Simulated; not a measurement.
## Core-level photoemission in Rb2WS4

Cell: a COD entry whose atoms were relaxed with PBE, the cell held; a hole's nearest image is 7.0 Å away.

Space group Pnma (No. 62); a = 9.6254, b = 7.0218, c = 12.3761 Å.

| site | Wyckoff | site symmetry | x | y | z |
| --- | --- | --- | --- | --- | --- |
| Rb1 | 4c | .m. | 0.4593 | 0.2500 | 0.1656 |
| Rb5 | 4c | .m. | 0.6592 | 0.2500 | 0.6083 |
| W9 | 4c | .m. | 0.2480 | 0.2500 | 0.5733 |
| S13 | 4c | .m. | 0.2877 | 0.2500 | 0.3983 |
| S17 | 8d | 1 | 0.3448 | 0.9967 | 0.6451 |
| S25 | 4c | .m. | 0.0225 | 0.2500 | 0.6078 |

One atom of each set is listed.

Computed with an electronic-structure code: DFT, PBE, plane waves and PAW, scalar-relativistic, 420 eV cutoff, Γ-centred 2×3×2 k-points, fixed occupations.

Each value is a total-energy difference between the cell with one core hole and the ground state (ΔSCF), the electron removed. The valence electrons get no spin in the cell with the hole, so they can't polarise against the unpaired core electron; that puts absolute values high, by some tenths of an eV and in some cases by about 1 eV. These are bare differences without image correction or alignment, so only shifts between sites of one element carry meaning.

Ground-state potentials at the Rb nuclei, against atom 1:

```json
{"atom": "1", "first shell": "9 S at 3.26–3.59 Å", "ΔV (V)": "0.00"}
{"atom": "5", "first shell": "11 S at 3.50–4.42 Å; also 4 W at 3.98–4.26 Å, 3 Rb at 4.45–4.63 Å", "ΔV (V)": "0.32"}
```

Question: The potential gives the initial-state shift. What are the full Rb 3d shifts against atom 1, with the screening of the hole?

Answer: atom 5: 0.44 eV (final-state part 0.12 eV).

Shifts between sites are good to a few tenths of an eV; absolute PBE values can be off by an eV or more, and the 3d and 4f lines of heavy atoms by several eV. Multiplets, satellites and widths aren't calculated.

Hardware: 4 threads of Arm Neoverse V1 (aarch64; 8 cores open to the job, memory cap 8.0 GiB, no GPU), a shared host with a load of 1.0 a core. Wall time 5.1 min, CPU time 19 min, peak memory 2.8 GiB.
